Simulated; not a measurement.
An input (plane waves, PAW) for rocksalt-structured CaO that has something wrong with it:

```yaml
crystal:
  lattice:
    - [0.0, 2.4154225699, 2.4154225699]
    - [2.4154225699, 0.0, 2.4154225699]
    - [2.4154225699, 2.4154225699, 0.0]
  atoms:
    - { symbol: Ca, position: [0.5, 0.5, 0.5] }
    - { symbol: O, position: [0.0, 0.0, 0.0] }
basis:
  ecutwfc: 420
  ecutrho_ratio: 4
kpoints:
  mp_grid: { grid: [12, 12, 12] }
hamiltonian:
  xc: pbe
scf:
  occupations: { method: gaussian, width: 0.05 }
  max_iter: 5
output:
  forces: true
  stress: true
```

Launched as:
```sh
dft run input.yaml --threads 2 --pin off --max-ram 2662MiB --backend cpu --events-out ev --progress --plain --runs-dir out
```

Question: What is wrong with it?

Answer: Too few SCF iterations. Against the sound input: scf.max_iter: 5.

What the program printed:

SCF trace (energy estimate counted from the last row):
```
iteration   ΔE (eV)  density residual (eV)
        1  -7.2e-05                4.57e-4
        2  -3.1e-04                1.75e-3
        3   2.0e-05                2.19e-4
        4   2.8e-05                2.49e-7
        5     0.000                3.07e-6
```

```
Error: did not converge after 5 iterations: dr2 = 3.07e-6 (threshold 1.00e-7), under the density mixer `msr1`, which `scf.mixing.algorithm: auto` chose by the deck's other keys (type `scf.mixing.algorithm: msr1` to keep it); raise `scf.max_iter`, which need not help a stalled SCF, or adjust the mixing (`scf.mixing`) or, under a smearing, its width (`scf.occupations.width`, in either direction: another width is another result); this SCF holds its density and magnetisation to the symmetry operations that it keeps, and cannot end on a state that breaks one of them: if the state sought breaks one, re-run with `crystal.symmetry.detect: false`, without `crystal.symmetry.time_reversal: true`, on a non-collinear deck whose state breaks time reversal, with `crystal.symmetry.time_reversal: false` beside it (there exact exchange or a DFT+U term alone can polarise the run; a magnetic state wants starting …
```

The run ended without convergence. Run time: 0.76 s on 2 threads of Arm Neoverse V1, on a shared host, peak memory 0.25 GiB. The run before the change (PBE, 420 eV, 12×12×12 mesh) gave:

| run | P (GPa) | gap on the mesh (eV) | cell moment (μB) | largest force component (eV/Å) |
| --- | --- | --- | --- | --- |
| sound | 0.0 | 3.66 | – | 0.000 |

The compound is reported in the structure type of the start.

Of that run: Semilocal functionals underestimate band gaps, commonly by a third or more.
